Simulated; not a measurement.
Level of theory: DFT PBE, scalar-relativistic, plane waves, PAW. Settings: cutoff 420 eV, Γ-centred meshes spaced at most about 0.3 Å⁻¹, and about 0.25 Å⁻¹ or finer for metals (2π included), Gaussian smearing. No spin polarisation.

All energies are static (0 K, no zero-point motion).

Two forms of Mg3Te were relaxed alike.

A.

Space group Fm-3m (No. 225). a = 7.410 Å, b = 7.410 Å, c = 7.410 Å, α = 90.00°, β = 90.00°, γ = 90.00°
| atom | site | symmetry | x | y | z |
| --- | --- | --- | --- | --- | --- |
| Mg | 8c | -43m | 0.2500 | 0.7500 | 0.7500 |
| Mg | 4b | m-3m | 0.5000 | 0.0000 | 0.0000 |
| Te | 4a | m-3m | 0.0000 | 0.0000 | 0.0000 |

B.

Space group P6/mmm (No. 191). a = 4.992 Å, b = 4.992 Å, c = 12.309 Å, α = 90.00°, β = 90.00°, γ = 120.00°
```
atom  site  symmetry       x       y       z
  Mg    4h       3m.  0.3333  0.6667  0.1272
  Mg    1a     6/mmm  0.0000  0.0000  0.0000
  Mg    1b     6/mmm  0.0000  0.0000  0.5000
  Te    2e       6mm  0.0000  0.0000  0.2808
```

**Question.** Which would you expect to be lower, and how large is the difference?

**Answer.** A is lower, by 61 meV/atom. A has the BiF3 (D0_3) type, space group Fm-3m (No. 225), 25.4 Å³/atom and no gap on its mesh; B has space group P6/mmm (No. 191), 33.2 Å³/atom and no gap. Counting Mg atoms around Te (those within 1.25 times the shortest such distance or 1.15 times the sum of covalent radii, 1.27 where that leaves under three; a plus sign parts nearer from farther groups), A has Te 8+6 and B has Te 1+7. The denser one is the lower, and pressure would at first widen the difference. In A, Mg on a site of symmetry -43m has 4 Mg at 3.21 Å, 4 Te at 3.21 Å and 6 Mg at 3.70 Å; Mg on a site of symmetry m-3m has 8 Mg at 3.21 Å and 6 Te at 3.70 Å; Te is surrounded by 8 Mg at 3.21 Å and 6 Mg at 3.70 Å. In B, around Mg on a site of symmetry 3m lie 3 Mg at 2.88 Å, 4 Mg at 3.13–3.28 Å and 3 Te at 3.45 Å; around Mg on a site of symmetry 6/mmm lie 12 Mg at 3.28 Å and 2 Te at 3.46 Å; Te has 1 Mg at 2.70 Å and 7 Mg at 3.45–3.46 Å; 1 more site not described. Both come from invented guesses. The lowest form computed isn't among them: it has Mg and Te ordered on fcc sites, space group P4/mmm (No. 123), 24.6 Å³/atom and lies 127 meV/atom below the best shown.

These runs have no spin–orbit coupling, which can matter for Te. Cells relaxed within their symmetry can be saddle points. Some candidate types were left out of the draw beforehand, so a known form may be missing.
